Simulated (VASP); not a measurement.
Wanted: the native input for a VASP 6.6.1 run.

```
Task                   : single point
Functional             : PBEsol
Potentials or basis    : VASP PAW PBE potentials, release 64 (Nb_sv, Te)
Cutoff                 : 520 eV
k mesh                 : 5 × 5 × 3
Occupations            : gaussian, width 0.05 eV
Spin                   : collinear spin, random start
Starting moments       : [0.49, 0.0, 0.0] μB
Hubbard terms          : Nb d U = 8 eV
Further INCAR settings : ALGO = Normal; EDIFF = 1e-06; NBANDS = 24
```

The structure of NbTe2 lies in POSCAR:

```
NbTe2
1.0
    4.0628993100      0.0000000000      0.0000000000
   -2.0314496500      3.5185740100      0.0000000000
    0.0000000000      0.0000000000      6.5542998300
Nb Te
1 2
Direct
    0.0000000000      0.0000000000      0.0000000000
    0.3333333333      0.6666666667      0.2520000000
    0.6666666667      0.3333333333      0.7480000000
```

Measurements of this composition are mostly on another form, of space group No. 12.

The input as run:

INCAR

```
PREC = Accurate
ENCUT = 520
EDIFF = 1E-6
ISMEAR = 0
SIGMA = 0.05
LREAL = False
LASPH = True
NELM = 100
ALGO = Normal
ISIF = 2
LWAVE = False
LCHARG = True
ISPIN = 2
MAGMOM = 0.49 0 0
LORBIT = 11
LMAXMIX = 4
LDAU = True
LDAUTYPE = 2
LDAUL = 2 -1
LDAUU = 8 0
LDAUJ = 0 0
LDAUPRINT = 1
GGA = PS
LELF = True
LVHAR = True
NBANDS = 24
```

KPOINTS

```
regular mesh
0
Gamma
  5 5 3
```

Potentials or basis: VASP PAW PBE potentials, release 64 (Nb_sv, Te).

The run is started by

```console
$ cat potpaw_PBE.64/Nb_sv/POTCAR potpaw_PBE.64/Te/POTCAR > POTCAR
$ mpirun -np 1 vasp_std > vasp.out
```

Results of the run:

* Pressure: -3.4 GPa
* Largest force: 0.284 eV/Å
* Band gap on the k mesh: none (metal or under the smearing width)
* Net moment: 0.10 μB per cell
* Site moments: Nb +0.12; Te -0.02 μB
* Valence electrons inside the program's atomic spheres: Nb 9.97; Te 3.42

Caveat: the PAW data sets were made with another functional, which shifts forces and pressure a little; this functional lacks dispersion, which binds the layers, so the pressure and a relaxed spacing across them are unreliable; the U is typed as a test and isn't derived for this compound.

Run time: 80 s on 1 thread of Intel(R) Xeon(R) Platinum 8259CL CPU @ 2.50GHz (Skylake/Cascade Lake) (shared host), peak memory 0.25 GiB.
